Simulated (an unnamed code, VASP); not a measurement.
# W in VASP and in the unnamed code

```
W
1.0
     5.86691   -0.78565    0.91162
     0.17823    5.12810   -0.99840
     0.29839    0.59880    4.97481
W
8
Direct
  0.37628 0.47743 0.97315
  0.91075 0.59663 0.88155
  0.30353 0.92258 0.77177
  0.63902 0.64538 0.50037
  0.09886 0.75927 0.34230
  0.73545 0.16190 0.63019
  0.24332 0.32785 0.49285
  0.97763 0.16508 0.11357
```

The cell was built by a generator and needn't be a form met in nature.

Alike in both runs: task density of states; functional PBEsol; k mesh 3 × 4 × 4; occupations tetrahedron; no spin polarisation.

|  | VASP | unnamed code |
| --- | --- | --- |
| version | VASP 6.6.1 | unnamed code |
| potentials or method | VASP PAW PBE potentials, release 64 (W_sv) | PAW plane waves |
| plane-wave cutoff (eV) | 520 | 420 |
| valence electrons in the cell | 112 | 112 |

```tsv
	VASP	unnamed code	unnamed code less VASP
rms of the force components (eV/Å)	0.687	0.680	-0.0072
```

The functional is the same, so the differences come from potentials, cutoffs and numerics. The unnamed code warned: «band_table_not_solved_further».

Caveats: the PAW data sets were made with another functional, which shifts forces and pressure a little (VASP); tetrahedron occupations give inexact forces and stress in metals. Spin-orbit coupling is left out, which matters for the levels of W.
